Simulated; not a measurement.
**RbAuBr3: a short molecular-dynamics run**

Aim: set RbAuBr3 (a defect cell, 10 atoms, not relaxed) in motion for 60 steps of 1 fs at constant energy, with velocities drawn for 900 K, and see how temperature, energy and positions respond.

Method: DFT PBE, plane waves, PAW, scalar-relativistic, no spin polarisation.

**1. Starting point**

The cell holds 10 atoms (Au2Br6Rb2): a = 7.291 Å, b = 7.269 Å, c = 8.508 Å, α = 113.76°, β = 65.09°, γ = 117.54°.

Structure file:

```xyz
10
Lattice="0.0936 7.2887 0.1327 3.2210 -3.5027 5.4949 5.4612 3.6128 -5.4328" Properties=species:S:1:pos:R:3 pbc="T T T"
Au    3.7497    3.5969   -2.2402
Br    4.5899    3.8355    2.8016
Au    0.1794   -0.0352    0.1913
Rb    5.1787    7.5871   -2.0181
Rb    3.6762   -0.0107    2.5382
Br    4.6350    3.7860   -0.0339
Br    1.6353    1.5963    0.6574
Br    6.9983    2.0745   -0.0988
Br    7.0971    5.7739   -0.3933
Br    1.8164    5.8485    0.5036
```

**2. The run**

File input.yaml:

```yaml
crystal:
  lattice:
    - [0.093626, 7.288691, 0.132718]
    - [3.221035, -3.502667, 5.49489]
    - [5.461164, 3.6128, -5.432794]
  atoms:
    - { symbol: Au, position: [0.282268, 0.163949, 0.585072] }
    - { symbol: Br, position: [0.755497, 0.827318, 0.339552] }
    - { symbol: Au, position: [0.011608, 0.042198, 0.00776] }
    - { symbol: Rb, position: [0.839618, 0.338431, 0.734274] }
    - { symbol: Rb, position: [0.212855, 0.706649, 0.252721] }
    - { symbol: Br, position: [0.499629, 0.513175, 0.537484] }
    - { symbol: Br, position: [0.270414, 0.255562, 0.144076] }
    - { symbol: Br, position: [0.256239, 0.782277, 0.815673] }
    - { symbol: Br, position: [0.731904, 0.747386, 0.846205] }
    - { symbol: Br, position: [0.833203, 0.243973, 0.174414] }
kpoints:
  mp_grid: { grid: [3, 3, 2] }
magnetization:
  spin_polarized: false
scf:
  occupations: { method: fermi_dirac, width: 0.1 }
hamiltonian:
  pseudopotentials: { kind: paw }
  xc: pbe
basis:
  ecutwfc: 420
md:
  timestep: 1.0
  n_steps: 60
  ensemble: nve
  temperature: 900.0
  initial_velocities: maxwell_boltzmann
  seed: 138445
```

Started as:

```bash
$ dft run input.yaml --threads 2 --pin off --max-ram 2560MiB --backend cpu --events-out ev --progress --plain --runs-dir out
```

Standard output, cut to the lines that bear on the results:

```text
Warning: md: disabling space-group detection — thermal motion breaks the input geometry's symmetry, so no spatial operation reduces the k-mesh or symmetrises the density; time reversal is kept, so that k and −k are solved as one point where they differ and the mesh holds both, and exact [...]
Warning: RAYON_NUM_THREADS=2 ignored (pool sized by the plan → 2); use --threads N
[...]
Pseudopotentials: kind: paw
Pseudopotential: Au, paw, valence charge 19, recommended cutoff 420 eV (normal), Au.paw
Pseudopotential: Br, paw, valence charge 7, recommended cutoff 420 eV (normal), Br.paw
Pseudopotential: Rb, paw, valence charge 9, recommended cutoff 420 eV (normal), Rb.paw
Functional definition: PBE
[...]
Crystal: 10 atoms, lattice volume = 350.275 Å³
Basis set: ecut = 420 eV, 6861 PW (Γ), exchange–correlation on 100×100×120 points (8 copies of the dense FFT grid, shifted against one another)
Bands: 59, of which v1, the nominal top of the filled ones, is band 49 counted from 1 (48 counted from 0)
Symmetry: 1 space group operations
k-points: 10 of 18 (time reversal used)
[...]
SCF iter   1: F=—  HF=-49536.207230 eV  |F-HF|=—  |Δ(HF+E_count)|=         —  Δρ=2.10e-3  dr2=2.02e-2  ethr=1.77e-3  ⟨swp⟩=9.3  Hψ=2873  notcnv=0  defer=15
[...]
md step     0: t =     0.00 fs  T =   900.0 K  F+E_penalty+E_count = -49536.21039742 eV  E_kin = 1.047006 eV  conserved = -49535.16339143 eV  (10 SCF iters)
[...]
md step     1: t =     1.00 fs  T =   874.5 K  F+E_penalty+E_count = -49536.18064268 eV  E_kin = 1.017322 eV  conserved = -49535.16332051 eV  (8 SCF iters)
[...]
md step     2: t =     2.00 fs  T =   863.5 K  F+E_penalty+E_count = -49536.16777808 eV  E_kin = 1.004502 eV  conserved = -49535.16327584 eV  (8 SCF iters)
[... from here on, the SCF cycles and remarks between the steps are left out ...]
```

**3. The output, continued**

Output, continued, cut to the lines that bear on the results:

```text
md step     3: t =     3.00 fs  T =   867.5 K  F+E_penalty+E_count = -49536.17251035 eV  E_kin = 1.009249 eV  conserved = -49535.16326121 eV  (8 SCF iters)
[...]
md step    17: t =    17.00 fs  T =  1981.0 K  F+E_penalty+E_count = -49537.46925122 eV  E_kin = 2.304519 eV  conserved = -49535.16473216 eV  (3 SCF iters)
[...]
md step    31: t =    31.00 fs  T =  2508.3 K  F+E_penalty+E_count = -49538.08252296 eV  E_kin = 2.918023 eV  conserved = -49535.16449970 eV  (3 SCF iters)
[...]
md step    45: t =    45.00 fs  T =  1968.9 K  F+E_penalty+E_count = -49537.45470869 eV  E_kin = 2.290550 eV  conserved = -49535.16415824 eV  (2 SCF iters)
[...]
md step    59: t =    59.00 fs  T =  1160.1 K  F+E_penalty+E_count = -49536.51354388 eV  E_kin = 1.349647 eV  conserved = -49535.16389703 eV  (2 SCF iters)
[...]
md step    60: t =    60.00 fs  T =  1110.8 K  F+E_penalty+E_count = -49536.45607269 eV  E_kin = 1.292195 eV  conserved = -49535.16387786 eV  (8 SCF iters)
SCF converged after 8 iterations
Free energy (F): -49536.456073 eV
[...]
E sigma→0 (E₀):  -49536.441881 eV
Entropy (-TS):   -0.028384 eV (-2.838 meV/atom)
Fermi energy:    3.955366 eV
[...]
--- Forces (eV/Å), atoms counted from 1 ---
  atom   1  Au     0.73176878     0.43277234    -0.04973015
  atom   2  Br     0.14279243     0.02538369     0.15690721
  atom   3  Au     3.81062177    -0.84504765     1.25745382
  atom   4  Rb    -0.11573546    -0.45319708    -0.38425595
  atom   5  Rb    -0.30585480     0.34801861     0.36297537
  atom   6  Br     1.60482013    -1.08716101    -0.97779299
  atom   7  Br    -0.95763109    -1.68515325     0.18663301
  atom   8  Br    -1.94867928     2.30631364    -0.49617063
[...]
--- MD trajectory: 60 steps, t = 0.0 → 60.0 fs ---
  final state: T = 1110.8 K   F+E_penalty+E_count = -49536.45607269 eV   E_kin = 1.292195 eV
  conserved energy: peak-to-peak 1.562e-3 eV (1.562e-4 eV/atom) over 60.0 fs
```

Run time: 5.8 min. Hardware: 2 threads of Arm Neoverse V1, shared host; peak memory 0.75 GiB.

**4. The trajectory**

The trajectory, every 4 steps (energies from step 0); msd is the mean square displacement from the start, the centre of mass held:

```csv
time (fs),T (K),potential energy change (meV/atom),total energy change (meV/atom),msd Br (Å²),msd Rb (Å²),msd Au (Å²)
0.0,900,0.0,0.00,0.000,0.000,0.000
4.0,887,1.5,0.01,0.000,0.000,0.000
8.0,1106,-24.0,-0.02,0.002,0.002,0.001
12.0,1482,-67.7,-0.08,0.004,0.004,0.001
16.0,1888,-115.1,-0.13,0.008,0.006,0.003
20.0,2221,-153.8,-0.14,0.015,0.009,0.005
24.0,2431,-178.3,-0.14,0.024,0.013,0.008
28.0,2516,-188.1,-0.12,0.036,0.018,0.013
32.0,2494,-185.6,-0.11,0.051,0.023,0.018
36.0,2391,-173.5,-0.09,0.068,0.028,0.025
40.0,2228,-154.6,-0.09,0.087,0.034,0.032
44.0,2024,-130.9,-0.08,0.107,0.040,0.040
48.0,1795,-104.2,-0.07,0.128,0.047,0.048
52.0,1555,-76.3,-0.06,0.149,0.054,0.056
56.0,1321,-49.0,-0.06,0.170,0.061,0.064
60.0,1111,-24.6,-0.05,0.190,0.068,0.071
```

time (fs), T (K) and a bar:
```
      0.0        900 #
      3.0        868 
      5.0        921 #
      8.0       1106 ####
     10.0       1282 ########
     13.0       1585 #############
     16.0       1888 ###################
     18.0       2068 ######################
     21.0       2286 ##########################
     23.0       2391 ############################
     26.0       2488 #############################
     29.0       2520 ##############################
     31.0       2508 ##############################
     34.0       2451 #############################
     37.0       2355 ###########################
     39.0       2273 ##########################
     42.0       2131 #######################
     44.0       2024 #####################
     47.0       1854 ##################
     50.0       1675 ###############
     52.0       1555 ############
     55.0       1378 #########
     57.0       1266 #######
     60.0       1111 ####
```

Pair distribution over the second half of the run:

```csv
r (Å),g Br–Br,g Au–Br
0.68,0.00,0.00
0.84,0.00,0.00
1.00,0.00,0.00
1.16,0.00,0.00
1.32,0.00,0.00
1.48,0.00,0.00
1.64,0.00,0.00
1.80,0.00,0.00
1.96,0.00,0.00
2.12,0.00,0.00
2.28,0.00,1.83
2.44,0.09,4.34
2.60,0.53,2.69
2.76,1.97,1.54
2.92,0.31,0.67
```

First peaks of g(r) (not always the tallest), and, where a minimum follows, the mean number of second-named atoms round a first-named one up to the next minimum:

```csv
pair,peak (Å),height,minimum (Å),neighbours
Au–Br,2.44,4.3,-,-
```

**5. Positions and forces**

Extended XYZ, with forces in eV/Å:

```xyz
10
Lattice="0.094 7.289 0.133 3.221 -3.503 5.495 5.461 3.613 -5.433" Properties=species:S:1:pos:R:3:forces:R:3 pbc="T T T" time_fs=8.0 T=1106 dE=-0.2398
Au    3.742    3.574   -2.240    0.449    0.171   -0.585
Br    4.624    3.844    2.808    0.327    0.115   -0.056
Au    0.166   -0.051    0.195   -8.600    4.950   -1.690
Rb    5.163    7.607   -1.982   -0.486    0.057   -0.546
Rb    3.702   -0.025    2.519    0.146    0.052    0.534
Br    4.598    3.803    0.000   -1.148    0.155   -0.077
Br    1.638    1.651    0.641    1.586    2.350    0.637
Br    7.013    2.076   -0.138    1.022   -1.240    0.395
Br    7.114    5.774   -0.408    0.746   -0.173    0.639
Br    1.828    5.858    0.506    5.958   -6.437    0.749
10
Lattice="0.094 7.289 0.133 3.221 -3.503 5.495 5.461 3.613 -5.433" Properties=species:S:1:pos:R:3:forces:R:3 pbc="T T T" time_fs=15.0 T=1790 dE=-1.0366
Au    3.736    3.554   -2.242    0.514    0.196   -0.436
Br    4.656    3.852    2.813    0.324    0.109   -0.026
Au    0.132   -0.053    0.195   -5.391    3.927   -1.174
Rb    5.146    7.624   -1.953   -0.487    0.002   -0.552
Rb    3.725   -0.037    2.506    0.091    0.107    0.509
Br    4.557    3.819    0.029   -0.951    0.050   -0.217
Br    1.651    1.713    0.630    0.804    1.256    0.418
Br    7.033    2.070   -0.170    0.855   -1.096    0.422
Br    7.133    5.773   -0.418    0.569   -0.296    0.584
Br    1.875    5.826    0.513    3.670   -4.256    0.471
10
Lattice="0.094 7.289 0.133 3.221 -3.503 5.495 5.461 3.613 -5.433" Properties=species:S:1:pos:R:3:forces:R:3 pbc="T T T" time_fs=22.0 T=2342 dE=-1.6795
Au    3.732    3.535   -2.245    0.569    0.226   -0.313
Br    4.690    3.860    2.818    0.316    0.100    0.021
Au    0.085   -0.046    0.191   -2.069    2.659   -0.637
Rb    5.127    7.642   -1.927   -0.475   -0.065   -0.550
Rb    3.748   -0.048    2.495    0.036    0.166    0.487
Br    4.512    3.835    0.057   -0.691   -0.081   -0.347
Br    1.668    1.784    0.622    0.161    0.322    0.256
Br    7.058    2.057   -0.200    0.631   -0.879    0.430
Br    7.156    5.770   -0.423    0.315   -0.444    0.487
Br    1.943    5.768    0.523    1.208   -2.004    0.166
10
Lattice="0.094 7.289 0.133 3.221 -3.503 5.495 5.461 3.613 -5.433" Properties=species:S:1:pos:R:3:forces:R:3 pbc="T T T" time_fs=30.0 T=2517 dE=-1.8821
Au    3.728    3.514   -2.248    0.618    0.267   -0.199
Br    4.732    3.871    2.824    0.301    0.085    0.077
Au    0.026   -0.030    0.185    0.588    1.752   -0.111
Rb    5.101    7.662   -1.902   -0.443   -0.151   -0.534
Rb    3.776   -0.060    2.486   -0.030    0.229    0.461
Br    4.455    3.853    0.086   -0.346   -0.252   -0.482
Br    1.689    1.866    0.614   -0.337   -0.439    0.150
Br    7.091    2.037   -0.231    0.276   -0.497    0.382
Br    7.183    5.763   -0.426   -0.033   -0.653    0.326
Br    2.030    5.688    0.535   -0.593   -0.341   -0.070
10
Lattice="0.094 7.289 0.133 3.221 -3.503 5.495 5.461 3.613 -5.433" Properties=species:S:1:pos:R:3:forces:R:3 pbc="T T T" time_fs=38.0 T=2316 dE=-1.6480
Au    3.727    3.494   -2.253    0.654    0.314   -0.112
Br    4.775    3.882    2.830    0.280    0.069    0.120
Au   -0.032   -0.008    0.179    2.182    1.188    0.345
Rb    5.073    7.680   -1.880   -0.388   -0.237   -0.505
Rb    3.803   -0.071    2.480   -0.102    0.279    0.434
Br    4.395    3.869    0.112    0.069   -0.452   -0.606
Br    1.708    1.945    0.608   -0.630   -0.937    0.111
Br    7.125    2.012   -0.258   -0.218    0.081    0.245
Br    7.211    5.751   -0.427   -0.356   -0.874    0.151
Br    2.113    5.605    0.547   -1.493    0.568   -0.183
10
Lattice="0.094 7.289 0.133 3.221 -3.503 5.495 5.461 3.613 -5.433" Properties=species:S:1:pos:R:3:forces:R:3 pbc="T T T" time_fs=45.0 T=1969 dE=-1.2443
Au    3.727    3.477   -2.257    0.680    0.357   -0.061
Br    4.815    3.892    2.837    0.252    0.055    0.143
Au   -0.077    0.015    0.175    3.047    0.656    0.705
Rb    5.046    7.695   -1.864   -0.320   -0.310   -0.471
Rb    3.826   -0.078    2.478   -0.168    0.312    0.410
Br    4.343    3.881    0.130    0.514   -0.656   -0.719
Br    1.720    2.009    0.603   -0.780   -1.240    0.115
Br    7.154    1.991   -0.281   -0.769    0.763    0.046
Br    7.233    5.735   -0.426   -0.539   -1.017    0.032
Br    2.177    5.536    0.556   -1.917    1.079   -0.198
10
Lattice="0.094 7.289 0.133 3.221 -3.503 5.495 5.461 3.613 -5.433" Properties=species:S:1:pos:R:3:forces:R:3 pbc="T T T" time_fs=52.0 T=1555 dE=-0.7628
Au    3.729    3.461   -2.262    0.705    0.397   -0.037
Br    4.856    3.902    2.844    0.210    0.041    0.154
Au   -0.115    0.038    0.172    3.579   -0.024    1.014
Rb    5.017    7.708   -1.850   -0.234   -0.378   -0.432
Rb    3.848   -0.084    2.478   -0.234    0.335    0.387
Br    4.294    3.888    0.144    1.026   -0.873   -0.843
Br    1.728    2.065    0.599   -0.876   -1.472    0.142
Br    7.179    1.975   -0.304   -1.372    1.540   -0.209
Br    7.252    5.714   -0.426   -0.594   -1.059   -0.025
Br    2.229    5.473    0.564   -2.209    1.495   -0.151
10
Lattice="0.094 7.289 0.133 3.221 -3.503 5.495 5.461 3.613 -5.433" Properties=species:S:1:pos:R:3:forces:R:3 pbc="T T T" time_fs=60.0 T=1111 dE=-0.2457
Au    3.733    3.444   -2.267    0.732    0.433   -0.050
Br    4.905    3.915    2.854    0.143    0.025    0.157
Au   -0.148    0.065    0.171    3.811   -0.845    1.257
Rb    4.982    7.721   -1.838   -0.116   -0.453   -0.384
Rb    3.872   -0.088    2.480   -0.306    0.348    0.363
Br    4.246    3.890    0.155    1.605   -1.087   -0.978
Br    1.731    2.119    0.596   -0.958   -1.685    0.187
Br    7.197    1.968   -0.331   -1.949    2.306   -0.496
Br    7.270    5.681   -0.425   -0.509   -0.945   -0.005
Br    2.273    5.412    0.572   -2.453    1.903   -0.051
```

**6. Outcome**

| quantity | value |
| --- | --- |
| length | 60 steps of 1 fs |
| temperature, first and last step | 900 and 1111 K |
| temperature, second half | mean 1914 K, from 1111 to 2517 K |
| potential energy, second half | -118 meV/atom from the start |
| largest change of the total energy | 0.14 meV/atom |
| mean square displacement, second half | Br 0.114, Rb 0.043, Au 0.042 Å² |

**Reading.** The temperature starts at 900 K and averages 1914 K in the second half, where it still falls, from 2517 to 1111 K; the start was no minimum (force components up to 9.5 eV/Å), and the potential energy that it sheds (118 meV/atom) turns into motion. The total energy strays from its start by at most 0.14 meV/atom, under 0.1 % of the mean kinetic energy, which is good for a step of 1 fs. No atom gets farther than 0.64 Å from its start, with the drift of the whole removed, against a typical distance of 2.5 Å between sites at the start. A run of 60 fs with 10 atoms shows the motion but fixes no equilibrium value.
